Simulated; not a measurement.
Level of theory: DFT, PBE, scalar-relativistic, no spin polarisation; plane waves to 420 eV with PAW datasets, Γ-centred 10×10×10 mesh, 0.05 eV Gaussian smearing; PAW files: the program's generated set soft_2.

A crystal of composition TlXS2, relaxed at this level of theory, gives this pattern between 10° and 80°.

Cu Kα1 powder pattern (kinematic, no thermal factors).
```csv
2θ (°),relative intensity
23.87,30
25.98,70
29.49,100
40.86,40
43.51,35
47.87,16
48.87,7
50.23,27
51.38,12
53.44,19
61.21,12
63.73,8
66.67,6
67.47,17
69.54,10
71.28,17
72.54,7
76.70,2
78.06,13
79.87,6
```

Question: Which lattice and cell does the pattern come from?

Answer: Trigonal, space group R-3m (No. 166), a = 4.157 Å, b = 4.157 Å, c = 22.347 Å, α = 90.00°, β = 90.00°, γ = 120.00°. The line positions fix the lattice at most, not the space group, and lines under 1 % of the strongest aren't listed; this is the group of the computed cell.

The calculation on TlXS2, where X is one element, gave:

```json
{"Band gap": "0.50 eV", "Smallest direct gap": "0.50 eV", "Bader charges": "Tl 0.59; X 1.28; S -0.93 e", "Formation energy from the elements (0 K, uncorrected)": "-0.43 eV/atom", "Bulk modulus (Birch–Murnaghan)": "40 GPa", "Pressure derivative B0′": "4.8"}
```

Sites: Tl on 3b, X on 3a, S on 6c.

Question: Which element is X?
A. Bi
B. Pb
C. At

Answer: A. X is Bi, so the compound is TlBiS2.

The start was a prototype's sites filled with these elements; the Crystallography Open Database holds the compound in this structure.

Semilocal functionals underestimate band gaps, commonly by a third or more. Spin–orbit coupling, which matters for such heavy elements, is left out. The relaxed cell is 5 % larger in volume than the cell of this structure in the Crystallography Open Database (26.59 Å³/atom, 2006).

Wall times with 4 atoms in the input, where recorded: PBE fixed-volume relaxation (7 runs), 54 to 76 s each; PBE single point, 83 s. They ran on 2 threads of Arm Neoverse N1. Launch command: `dft run input.yaml --threads 2 --pin off --max-ram 2662MiB --backend cpu --events-out ev --progress --plain --runs-dir out`. Each time covers all that its run computed. The hosts were shared, and the program was a development build.
